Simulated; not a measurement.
## Ga2S3 under strain: Electric field gradients

The cell is a structure deposited in the COD, relaxed with PBE at fixed cell and then changed (z compressed by 3 %, ions relaxed).

```xyz
10
Lattice="5.5535 -3.1975 0.0000 5.5535 3.1975 0.0000 -3.6339 0.0000 5.8272" Properties=species:S:1:pos:R:3 pbc="T T T"
Ga    5.5702   -0.6329    0.7005
Ga    3.7533    0.6329    3.6141
Ga    1.7912   -0.4499    0.6661
Ga   -0.0258    0.4499    3.5797
S     1.8945   -2.6758    5.6899
S     3.7115    2.6758    2.7763
S     1.9279   -0.6324    2.9644
S     0.1109    0.6324    5.8780
S     7.5022    0.5097    0.0765
S     5.6852   -0.5097    2.9901
```

Atoms are numbered from 1 in the order listed; like atoms form one site, named after its first atom.

Computed with an electronic-structure code: DFT, PBE, plane waves and PAW, scalar-relativistic, 420 eV cutoff, Γ-centred 8×8×7 k-points, Fermi–Dirac smearing 0.02 eV.

Conventions: |V_zz| ≥ |V_yy| ≥ |V_xx|, η = (V_xx − V_yy)/V_zz, C_Q = eQV_zz/h.

⁷¹Ga: I = 3/2, Q = 107.0 mb; 33S: I = 3/2, Q = -69.40 mb. Quadrupole moments are those of Pyykkö's year-2017 table.

| site | atoms (order as listed) | first shell | V_zz (10²¹ V/m²) | η | C_Q (MHz) |
| --- | --- | --- | --- | --- | --- |
| Ga1 | 1, 2 | 4 S at 2.21–2.33 Å | -5.49 | 0.32 | -14.2 |
| Ga3 | 3, 4 | 4 S at 2.21–2.32 Å | -5.63 | 0.10 | -14.6 |
| S5 | 5, 6 | 2 Ga at 2.21 Å, angle 105° | -15.57 | 0.50 | 26.1 |
| S7 | 7, 8 | 3 Ga at 2.31–2.32 Å | -8.70 | 0.21 | 14.6 |
| S9 | 9, 10 | 3 Ga at 2.30–2.33 Å | -8.61 | 0.13 | 14.5 |

At Ga1 and Ga3 V_zz points along its shortest bond, to S (within 6°) in each case. At S7 and S9 V_zz stands upright on the plane through its three neighbours (within 2°) in each case. At S5 V_zz stands upright on the plane of its two bonds (within 2°).

The relaxation (4 steps) took 91 s of wall time (5.7 min of CPU time) and 1.6 GiB at its peak, on 4 threads of Intel Xeon Platinum 8488C (Sapphire Rapids) (x86_64; 16 cores open to the job, memory cap 8.0 GiB, no GPU), a shared host with a load of 0.4 a core.
